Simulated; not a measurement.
A generator proposed this cell of Zn2SnO.

```
Zn Sn O
1.0
     3.84551    0.00000    0.00000
    -1.92276    3.33031    0.00000
     0.00000    0.00000    5.32221
Zn Sn O
2 1 1
Direct
  0.33333 0.66667 0.50000
  0.66667 0.33333 0.50000
  0.00000 0.00000 0.00000
  0.00000 0.00000 0.50000
```

All numbers below come from DFT PBE, scalar-relativistic, plane waves, PAW. Cutoff 420 eV; k points 6×6×4 on the computed 4-atom cell (Γ-centred); Gaussian smearing, width 0.10 eV; no spin polarisation.

Energies over the elements count from the elements' standard structures at the same level (O₂ as a molecule), with no fitted energy shifts. The references include grey tin.

Q: What does a single point on this coarse mesh give?

A: The pressure is 15.0 GPa (the mean over three directions, positive in compression), the largest force is 0.00 eV/Å (symmetry fixes the atoms), and the energy is +0.28 eV/atom against the elements. The shortest distance is 2.22 Å.

Q: How much does it gain on relaxing, and where does it end?

A: Relaxing gains about 0.20 eV/atom (the start's value is from the coarse mesh, so the gain is rough) in 12 ionic steps and ends at +0.08 eV/atom on the finer mesh. The symmetry stays P6/mmm (No. 191). The volume per atom grows by 13.8 %, from 17.0 to 19.4 Å³. The shortest distance goes from 2.22 Å (Zn–O and Zn–Zn) to 2.45 Å (Zn–O and Zn–Zn). The ratio c/a of the conventional cell changes by a factor of 0.85. Conventional cell: a = 4.246 Å, c = 4.967 Å. Zn has 3 O at 2.45 Å and 3 Zn at 2.45 Å; Sn has 2 O at 2.48 Å and 12 Zn at 3.49 Å; around O lie 6 Zn at 2.45 Å and 2 Sn at 2.48 Å.

The last run used a 12×12×10 mesh (in the run's order of axes) for its 4-atom cell and Gaussian smearing of 0.10 eV. The relaxation can't lower the symmetry of the start. A structure relaxed within its symmetry needn't be a true minimum. Another cell of Zn2SnO relaxed alike, in Cmmm, lies 0.45 eV/atom lower, so this cell isn't the stable form at this level.

Wall-clock times with 4 atoms in the input, where recorded: PBE single point, 8 s; PBE cell relaxation (3 runs), 65 s to 2.8 min each. They ran on one thread of Intel Xeon at 2.5 GHz (Skylake/Cascade Lake). Launch command: `dft run input.yaml --threads 1 --pin off --max-ram 2560MiB --backend cpu --events-out ev --progress --plain --runs-dir out`. Each time covers all that its run computed. The hosts were shared, so the times are rough. The program was a development build.
